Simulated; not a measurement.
# Sc2Al: from a trial structure to a relaxed crystal

Computed with an electronic-structure code, DFT PBE, scalar-relativistic, plane waves, PAW.

Sc2Al was placed on the cadmium chloride structure type (R-3m, No. 166), with Al in place of Cd, Sc in place of Cl, at a guessed volume.

The final relaxation ran on this input, with the default PAW datasets:

```yaml
crystal:
  lattice:
    - [1.6267955616, 0.9392308554, 7.2357131035]
    - [-1.6267955616, 0.9392308554, 7.2357131035]
    - [0.0, -1.8784617108, 7.2357131035]
  atoms:
    - { symbol: Sc, position: [0.7718961192, 0.7718961192, 0.7718961192] }
    - { symbol: Sc, position: [0.2281038808, 0.2281038808, 0.2281038808] }
    - { symbol: Al, position: [0.0, 0.0, 0.0] }
basis:
  ecutwfc: 420
kpoints:
  mp_grid: { grid: [18, 18, 18] }
hamiltonian:
  xc: pbe
scf:
  occupations: { method: gaussian, width: 0.1 }
output:
  forces: true
  stress: true
  eigenvalues: true
relax:
  adjacent_minimum: "off"
  f_tol: 0.01
  max_steps: 80
  cell: { stress_tol: 0.05 }
```

Launched as:

```bash
dft run input.yaml --threads 1 --pin off --max-ram 2560MiB --backend cpu --events-out ev --progress --plain --runs-dir out
```

The run took 2.6 min on 1 thread of Arm Neoverse V2 (shared host), peak memory 0.81 GiB.

The program printed at the end:

```
SCF converged after 8 iterations
Free energy (F): -4809.595440 eV
Harris-Foulkes:  -4809.595440 eV  (|F-HF|=0.00e0)
Internal energy: -4809.583660 eV  (E = F + TS)
E sigma→0 (E₀):  -4809.589550 eV
Entropy (-TS):   -0.011780 eV (-3.927 meV/atom)
Fermi energy:    8.697285 eV
--- Per-component energies (eV) ---
  E_band       = -337.530841
  E_kinetic    = 542.486181
  E_local      = -1941.546169  (includes V_loc(G=0)·N_el)
  E_nonlocal   = 176.535494
  E_hartree    = 703.368479
  E_xc         = -247.609318
  E_vxc        = -286.185402  (∫ρ·V_xc dr)
  E_paw        = -2378.212524  (= ΣΔE_a)
  E_vpaw       = -235.557922  (= ΣTr[D̂ρ^β])
  E_aug_tail   = 0.000019  (compensation charges beyond the density's cutoff)
  E_ewald      = -1664.605823
  E_smearing   = -0.011780  (= −TS)
  E_closure    =  0.000000  (closes the sum)
  Σ components = -4809.595440   (vs F -4809.595440, Δ=0.00e0)
--- Forces (eV/Å), atoms counted from 1 ---
  atom   1  Sc     0.00000000     0.00000000    -0.00275745
  atom   2  Sc     0.00000000     0.00000000     0.00275745
  atom   3  Al     0.00000000     0.00000000     0.00000000
  max |Σ_I F_I| component: 4.63e-18 eV/Å
--- Stress (GPa, compression-positive) ---
       -0.021972       0.000000       0.000000
        0.000000      -0.021972       0.000000
        0.000000       0.000000      -0.011743
  P = ⅓ Tr σ = -0.0186 GPa (-0.186 kbar)
--- Relaxed structure (4 steps of the walk, 4 accepted, 1 SCFs on fresh bases) ---
  F+E_penalty+E_count = -4809.59543987 eV   max|allowed force component| = 2.757e-3 eV/Å   (the final SCF, on the basis selected at the relaxed cell)
  cell:  # Å, volume = 66.7128 Å³
    - [1.638688, 0.946097, 7.171768]
    - [-1.638688, 0.946097, 7.171768]
    - [0.000000, -1.892194, 7.171768]
  atoms:
    - { symbol: Sc, position: [0.771232, 0.771232, 0.771232] }
    - { symbol: Sc, position: [0.228768, 0.228768, 0.228768] }
    - { symbol: Al, position: [0.000000, 0.000000, 0.000000] }
```

Total energies depend on the potentials used, so only differences within one code and one set of settings carry meaning.

The result has space group R-3m (No. 166). Around Sc lie 3 Al at 2.94 Å and 9 Sc at 3.27–3.28 Å; around Al lie 6 Sc at 2.94 Å and 6 Al at 3.28 Å.

Against the elements it lies at -0.15 eV/atom. The zero of energy is the elements' standard structures at the same level; no fitted shifts are applied.

For metals, differences of a few meV/atom aren't resolved.

A structure relaxed within its symmetry needn't be a true minimum.